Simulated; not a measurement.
Structure search: one Zn₂SnN candidate

Theory: DFT PBE, scalar-relativistic, plane waves, PAW. Cutoff 420 eV, Gaussian smearing, Γ-centred meshes. Cell and atoms relax first on a coarse mesh, the cell is then made exact in the group found at 0.06 to 0.08 Å, and last on a converged mesh; the steps can't lower the symmetry of their start. No spin polarisation.

This trial cell of Zn₂SnN was written down by chemical analogy (I-42d, No. 122). Its size is a guess.

Space group I-42d (No. 122). a = 5.050 Å, b = 5.050 Å, c = 10.100 Å, α = 90.00°, β = 90.00°, γ = 90.00°
```csv
atom,site,symmetry,x,y,z
Zn,8d,.2.,0.7500,0.6700,0.3750
Sn,4b,-4..,0.5000,0.0000,0.2500
N,4a,-4..,0.0000,0.0000,0.0000
```

Energies over the elements count from the elements' standard structures at the same level (N₂ as a molecule), with no fitted energy shifts. The references include grey tin.

Question: Describe the relaxed structure.

Answer: The symmetry stays I-42d (No. 122). The volume per atom grows by 16.3 %, from 16.1 to 18.7 Å³. The shortest distance goes from 1.98 Å (Zn–N) to 1.93 Å (Zn–N). The ratio c/a of the conventional cell changes by a factor of 0.73. Conventional cell: a = 5.890 Å, c = 8.637 Å. Zn has 2 N at 1.93 Å and 2 Sn at 2.96 Å; Sn is surrounded by 4 Zn at 2.96 Å; N is surrounded by 4 Zn at 1.93 Å.

```xyz
8
Lattice="-2.9452 2.9452 4.3186 2.9452 -2.9452 4.3186 2.9452 2.9452 -4.3186" Properties=species:S:1:pos:R:3 pbc="T T T"
Zn   -1.4726    3.5663    3.2389
Zn    1.4726    2.3242    3.2389
Zn   -0.6211    1.4726    1.0796
Zn    0.6211    4.4179    1.0796
Sn    2.9452    0.0000    2.1593
Sn    0.0000    0.0000    4.3186
N     0.0000    0.0000    0.0000
N     0.0000    2.9452    2.1593
```

Question: How does it come out in energy, and is it a metal?

Answer: The energy over the elements is +0.20 eV/atom and the gap on the 8×8×8 mesh of the 8-atom cell is 0 eV (a metal).

A positive value: parting into the elements would lower its energy.

The last run used Gaussian smearing of 0.10 eV. A structure relaxed within its symmetry needn't be a true minimum.

Run times: of two of the runs behind this (PBE cell relaxation; inputs of 8 atoms), the shorter took 1.8 min of wall time and the longer 2.6 min, on one thread of Arm Neoverse V1. Launch command: `dft run input.yaml --threads 1 --pin off --max-ram 2560MiB --backend cpu --events-out ev --progress --plain --runs-dir out`. The hosts were shared with other jobs. The program was a development build.
